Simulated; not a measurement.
An ordered 8-atom cell of Ga₂SbAs on the wurtzite lattice (Pmc2_1) at its r2SCAN geometry, run in a plane-wave code at 2 levels of theory. Note: simulated data, non-magnetic, for a generated structure that need not be the stable one.

The r2SCAN input:
```yaml
crystal:
  lattice:
    - [4.1628571692, 0.0, 0.0]
    - [0.0, 7.198735357, 0.0]
    - [0.0, 0.0, 6.8564898304]
  atoms:
    - { symbol: As, position: [0.0, 0.6621104256, 0.0005784603] }
    - { symbol: Sb, position: [0.5, 0.1702471295, 0.0007388621] }
    - { symbol: Sb, position: [0.5, 0.8297528705, 0.5007388621] }
    - { symbol: As, position: [0.0, 0.3378895744, 0.5005784603] }
    - { symbol: Ga, position: [0.0, 0.65298094, 0.3618487108] }
    - { symbol: Ga, position: [0.5, 0.1808522776, 0.3868339667] }
    - { symbol: Ga, position: [0.5, 0.8191477224, 0.8868339667] }
    - { symbol: Ga, position: [0.0, 0.34701906, 0.8618487108] }
kpoints:
  mp_grid: { grid: [6, 4, 4] }
  band_path:
    path:
      - [0.0, 0.0, 0.0]
      - [0.5, 0.0, 0.0]
      - [0.5, 0.5, 0.0]
      - [0.0, 0.5, 0.0]
      - [0.0, 0.0, 0.5]
      - [0.5, 0.0, 0.5]
      - [0.5, 0.5, 0.5]
      - [0.0, 0.5, 0.5]
      - [0.0, 0.05, 0.0]
    npoints: 1
hamiltonian:
  xc: r2scan
scf:
  occupations: { method: fermi_dirac, width: 0.02 }
  n_extra_bands: 6
output:
  forces: true
  stress: true
  eigenvalues: true
```

Main results, then, where recorded, the levels near the gap in eV from the Fermi energy (columns number the bands from 0), one row a point of the path (Γ, X, S, Y, Z, U, R, T, Y–Γ (0.90)):
```
Crystal: 8 atoms, lattice volume = 205.471 Å³
Symmetry: 4 space group operations
Space group: Pmc21 (ITA 26)
```
```
Basis set: ecut = 500 eV, 5193 PW (Γ)
Bands: 62, of which v1, the nominal top of the filled ones, is band 56 counted from 1 (55 counted from 0)
k-points: 36 of 96 (time reversal used)
Free energy (F): -37890.934046 eV
Fermi energy:    8.012387 eV
--- Forces (eV/Å), atoms counted from 1 ---
  atom   1  As      0.00000      0.00082    -0.00156
  atom   2  Sb      0.00000      0.00103      0.00265
  atom   3  Sb      0.00000    -0.00103      0.00265
  atom   4  As      0.00000    -0.00082    -0.00156
  atom   5  Ga      0.00000      0.00118    -0.00068
  atom   6  Ga      0.00000      0.00252    -0.00039
  atom   7  Ga      0.00000    -0.00252    -0.00039
  atom   8  Ga      0.00000    -0.00118    -0.00068
--- Stress (GPa, compression-positive) ---
       -0.012956       0.000000       0.000000
        0.000000      -0.023014       0.000000
        0.000000       0.000000      -0.011871
  P = ⅓ Tr σ = -0.0159 GPa (-0.159 kbar)
```
```tsv
band_52	band_53	band_54	band_55	band_56	band_57	band_58
-1.008	-0.490	-0.272	-0.151	0.151	0.325	1.260
-2.770	-2.646	-2.583	-2.221	2.347	2.409	3.121
-2.799	-2.522	-1.684	-1.365	0.941	1.101	1.883
-1.497	-1.259	-0.993	-0.656	1.190	1.198	2.154
-0.994	-0.994	-0.835	-0.835	0.657	0.657	1.455
-2.584	-2.584	-1.966	-1.966	1.715	1.715	2.157
-2.368	-2.368	-2.111	-2.111	0.881	0.881	1.090
-2.343	-2.343	-1.329	-1.329	1.388	1.388	2.025
-1.014	-0.504	-0.455	-0.160	0.287	0.413	1.277
```

With r2SCAN the gap is 0.30 eV and direct, at Γ.

HSE06. Against the first input these blocks differ (the band path and keys that only write files left aside):
```yaml
kpoints:
  mp_grid: { grid: [4, 2, 2] }
hamiltonian:
  xc: hse06
```

```
Basis set: ecut = 420 eV, 3975 PW (Γ)
Bands: 62, of which v1, the nominal top of the filled ones, is band 56 counted from 1 (55 counted from 0)
k-points: 12 of 16
Exchange kernel: α = 0.2500, screened, ω = 0.2079 Å⁻¹, Wigner–Seitz truncation, v(0) = 1024.2615 eV·Å³, q-mesh 4×2×2
hybrid outer 1: dexx = +6.222e-2 eV, tail = 3.20e-4 eV
hybrid outer 2: dexx = +5.981e-6 eV, tail = 1.26e-7 eV, Δε = 3.41e-3 eV, ΔF = 8.22e-3 eV/Å
hybrid outer 3: dexx = +7.243e-9 eV, tail = 9.90e-10 eV, Δε = 8.78e-5 eV, ΔF = 1.16e-4 eV/Å
Free energy (F): -37828.149621 eV
Fermi energy:    8.047366 eV
--- Forces (eV/Å), atoms counted from 1 ---
  atom   1  As      0.00000      0.00158      0.00676
  atom   2  Sb      0.00000    -0.04802      0.01638
  atom   3  Sb      0.00000      0.04802      0.01638
  atom   4  As      0.00000    -0.00158      0.00676
  atom   5  Ga      0.00000    -0.00077      0.00447
  atom   6  Ga      0.00000    -0.05653    -0.02760
  atom   7  Ga      0.00000      0.05653    -0.02760
  atom   8  Ga      0.00000      0.00077      0.00447
--- Stress (GPa, compression-positive) ---
        0.785931       0.000000       0.000000
        0.000000      -0.042698       0.000000
        0.000000       0.000000      -0.121851
  P = ⅓ Tr σ = 0.2071 GPa (2.071 kbar)
```
```tsv
band_52	band_53	band_54	band_55	band_56	band_57	band_58
-1.241	-0.671	-0.448	-0.337	0.337	0.481	1.423
-3.067	-2.951	-2.865	-2.472	2.494	2.577	3.446
-3.090	-2.783	-1.935	-1.581	1.067	1.246	2.098
-1.715	-1.448	-1.219	-0.868	1.372	1.390	2.404
-1.202	-1.202	-1.051	-1.051	0.833	0.833	1.641
-2.861	-2.861	-2.189	-2.189	1.899	1.899	2.329
-2.626	-2.626	-2.344	-2.344	1.048	1.048	1.246
-2.624	-2.624	-1.568	-1.568	1.599	1.599	2.218
-1.247	-0.683	-0.596	-0.347	0.439	0.564	1.441
```

The HSE06 gap is direct at Γ: 0.67 eV. The mean pressure at these positions is +0.2 GPa, compression counted positive. The stress of a hybrid is loosely converged here.

Small level splittings and stresses of the hybrids carry the error of their coarser meshes.

Totals of different functionals can't be compared.

Spin-orbit coupling is left out, which matters wherever the heavy atoms make up the band edges.

Time and hardware: 5 timed runs behind this (inputs of 8 atoms) took 8.6 to 58 s of wall time each (median 21 s), on 4 threads of AMD EPYC 9R45 (Zen 5). Of these: r2SCAN single point, 8.6 s; r2SCAN relaxation, 29 s; HSE06 single point, 58 s. Launch command: `dft run input.yaml --threads 4 --pin off --max-ram 6451MiB --backend cpu --events-out ev --progress --plain --runs-dir out`. Each time covers all that its run computed. The hosts were shared with other jobs. The program was a development build.
